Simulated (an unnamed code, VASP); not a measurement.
# InP: VASP beside the unnamed code

```
In P
1.0
     4.13794    0.00000    0.00000
    -2.06897    3.58356    0.00000
     0.00000    0.00000   28.00000
In P
1 1
Direct
  0.33333 0.66667 0.50821
  0.66667 0.33333 0.49179
```

The cell was built by a generator and needn't be a form met in nature.

Alike in both runs: functional LDA; k mesh 9 × 9 × 1; occupations gaussian, width 0.02 eV; no spin polarisation.

The unnamed code relaxed the structure, and its values are those at the end. VASP's run is a single point on that final structure, the one shown.

|  | VASP | unnamed code |
| --- | --- | --- |
| version | VASP 6.6.1 | unnamed code |
| potentials or method | VASP PAW LDA potentials, release 64 (In_d, P) | scalar-relativistic, plane waves, PAW |
| plane-wave cutoff (eV) | 520 | 420 |
| valence electrons in the cell | 18 | 18 |

```tsv
	VASP	unnamed code	unnamed code less VASP
gap on the k mesh at the Fermi level (eV)	1.18	1.15	-0.037
least direct gap on the mesh (eV)	1.35	1.33	-0.024
rms of the force components (eV/Å)	0.005	0.001	-0.0034
```

Caveats: spin-orbit coupling is left out, which moves the levels of the heavy elements. A hybrid or GW would open this gap; LDA tends to underestimate it.

How long it took:

|  | VASP | unnamed code |
| --- | --- | --- |
| wall time | not given | 43 s |
| run on | 1 core | 1 thread |
| processor | Intel Xeon 6975P-C (Granite Rapids) | Arm Neoverse V2 |
| launch command | `mpirun -np 1 vasp_std > vasp.out` | `dft run input.yaml --threads 1 --pin off --max-ram 3072MiB --backend cpu --events-out ev --progress --plain --runs-dir out` |

Each time is that of a single run on a shared host, so it is rough. The unnamed code's time covers its whole relaxation, of 5 steps. The unnamed code was a development build.
